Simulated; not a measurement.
**Electric field gradients in Ag at a changed volume**

The cell is an entry of the Crystallography Open Database (COD), relaxed with PBE at fixed cell and then changed (volume scaled by 1.04, ions relaxed).

```
CELL_PARAMETERS angstrom
2.96856 0.00000 0.00000
-1.48428 2.57085 0.00000
0.00000 0.00000 4.85303
ATOMIC_POSITIONS crystal
Ag 0.33333 0.66667 0.25000
Ag 0.66667 0.33333 0.75000
```

Sites (sets of like atoms) are named by element and the number of their first atom in this list.

Method: Kohn–Sham DFT, PBE, plane waves and PAW, scalar-relativistic, 420 eV cutoff, Γ-centred 18×18×10 k-points, Fermi–Dirac smearing 0.05 eV.

C_Q = eQV_zz/h, which is 24.18 MHz for Q = 1 b and V_zz = 10²¹ V/m²; η = (V_xx − V_yy)/V_zz.

| site | atoms (order as listed) | first shell | V_xx, V_yy, V_zz (10²¹ V/m²) | η | C_Q (MHz) |
| --- | --- | --- | --- | --- | --- |
| Ag | 1, 2 | 12 Ag at 2.97 Å | -0.050, -0.050, 0.10 | 0.00 | – |

An axis of threefold or higher order runs through Ag, so V_zz lies along it and η is zero.

Ag has no stable isotope with a ground-state quadrupole moment in the table, so no C_Q is given.

With no gap above 0.1 eV, as in a metal, the gradients can converge slowly in k. Without spin–orbit coupling (the program notes it for Ag) the gradients can shift by some per cent, and by up to a factor of two, as the program warns.

The run behind this (2 atoms in its input) took 9.6 s (wall time) on one thread of Intel Xeon 6975P-C (Granite Rapids), with a peak memory of 0.47 GiB. The command was `dft run input.yaml --threads 1 --pin off --max-ram 3072MiB --backend cpu --events-out ev --progress --plain --runs-dir out`. The host was shared, so the time is rough. The program was a development build.
